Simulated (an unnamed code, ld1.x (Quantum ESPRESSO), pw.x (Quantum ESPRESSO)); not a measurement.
## magnesium: does the TM potential hold in the solid?

magnesium, norm-conserving Troullier–Martins (Kleinman–Bylander form), made with ld1.x (Quantum ESPRESSO) 7.5 (PBE, scalar-relativistic). Core [Ne], reference 3s1.75 3p0 (charge +0.25). Waves: 3p (bound, empty): rc 2.52 bohr; 3s (bound): rc 2.20 bohr. Local part: the s channel. Core correction: none.

Atomic tests: cutoffs needed: 8 Ry and 18 Ry (the cutoffs (Ry, on a coarse ladder) from which the occupation-weighted sum of valence levels, in a spherical-Bessel basis at the reference potential, stays within 10 and 1 mRy of its value at 400 Ry); ghost test: no extra level below or beside the all-electron valence levels (p, s, d, f tested) (spherical-Bessel basis up to 400 Ry, 20 bohr box); largest excitation error: +121 meV (all-electron minus pseudo) for 3s0 3p1, out of 6 test configurations.

Crystal test: fcc Mg in pw.x 7.5, no spin, 13³ k-points, Fermi–Dirac smearing 0.01 Ry, cutoffs 35/140 Ry. The reference is all-electron LAPW (unnamed code) with the same functional, mesh and smearing; V0 and B0 come from Birch–Murnaghan fits to the pressures at five volumes. Errors are pseudo minus all-electron; Δ is the rms difference of the E(V) curves that follow from these fits, minima aligned, over ±6 % about the mean V0. Mesh and smearing are coarse, so the numbers serve the comparison and aren't converged zero-temperature values; the lattice is a test structure that the element need not adopt.

All-electron: a0 = 4.524 Å (V0 = 23.15 Å³/atom), B0 = 35.0 GPa.

**Question.** How far does the potential miss the all-electron equation of state?

**Answer.** mean pressure error (GPa): +1.13; a0 (Å): 4.572; a0 error (%): +1.05; B0 error (%): -3.5; Δ (meV/atom): 5.5. This is a poor potential for the solid.

```
V (Å³/atom)  P all-electron (GPa)  P pseudo (GPa)
     22.038                  1.91            3.20
     22.618                  0.86            2.06
     23.198                 -0.07            1.05
     23.778                 -0.88            0.16
     24.358                 -1.60           -0.63
```

**Question.** At the middle volume, how do free energy and pressure move when the wave cutoff is lowered (ecutrho kept at four times it)?

**Answer.**

| cutoff (Ry) | shift of F (meV/atom) | shift of P (GPa) |
| --- | --- | --- |
| 16 | +15.5 | -0.08 |
| 21 | +6.7 | -0.03 |
| 28 | +1.1 | -0.01 |

The run at the middle volume (84 k-points, 6 iterations) took about 3.4 s on one core of a shared host (Neoverse-V2, 96 threads, 742 GiB, load 52).
